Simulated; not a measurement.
Free-standing sheet of GdP:

```
Gd P
1.0
     4.60683    0.00000    0.00000
    -2.30342    3.98963    0.00000
     0.00000    0.00000   28.00000
Gd P
1 1
Direct
  0.33333 0.66667 0.49999
  0.66667 0.33333 0.50001
```

Computed with DFT PBE+U+D3(BJ), scalar-relativistic, plane waves, PAW. Cutoff 420 eV; k points 9×9×1 on the computed 2-atom cell (Γ-centred); Gaussian smearing, width 0.02 eV; U_eff Gd 6.00 eV on the f shells (Löwdin-orthogonalised atomic orbitals); collinear spin with starting moments 7.7 0.0 μB. No periodic images along c.

Without a field its gap is 1.36 eV, between opposite spins; the narrower gap within one spin is about 1.46 eV.

Question: An external electric field is applied along +c with the atoms held. How do the gap, the energy and the largest force respond?

Answer: 
```csv
field (V/Å),gap,ΔE (meV/cell),largest force (eV/Å)
-0.20,1.35 eV,-7.4,0.094
+0.10,1.35 eV,-1.8,0.047
+0.20,1.35 eV,-7.3,0.094
+0.35,1.34 eV,-22.5,0.164
```

All gaps are read on the mesh alone; along a band path they come out up to 0.03 eV smaller.

The state reached may not be the lowest one. Spin-orbit coupling is left out, which matters for the bands of heavy elements. The sheet is a generated trial structure of the honeycomb type, which may not exist. An odd k mesh misses the midpoints of the zone's edges, so a slab's gap and band edges read on it can be off.

The energies follow ΔE = −p·F − ½·α·F² with |p| = 0.000 e·Å and α = 0.368 e·Å²/V a cell (5.3 Å³ as a polarisability volume), for clamped atoms. The linear term vanishes, as it must for a sheet whose faces are alike.

Wall times with 2 atoms in the input: PBE+U+D3(BJ) single point (5 runs), 6.4 to 22 s each; PBE+U+D3(BJ) cell relaxation, 45 s. They ran on 4 threads of Arm Neoverse V2. Launch command: `dft run input.yaml --threads 4 --pin off --max-ram 10240MiB --backend cpu --events-out ev --progress --plain --runs-dir out`. The times give a sense of scale, and aren't a controlled comparison. The hosts were shared with other jobs. The program was a development build.
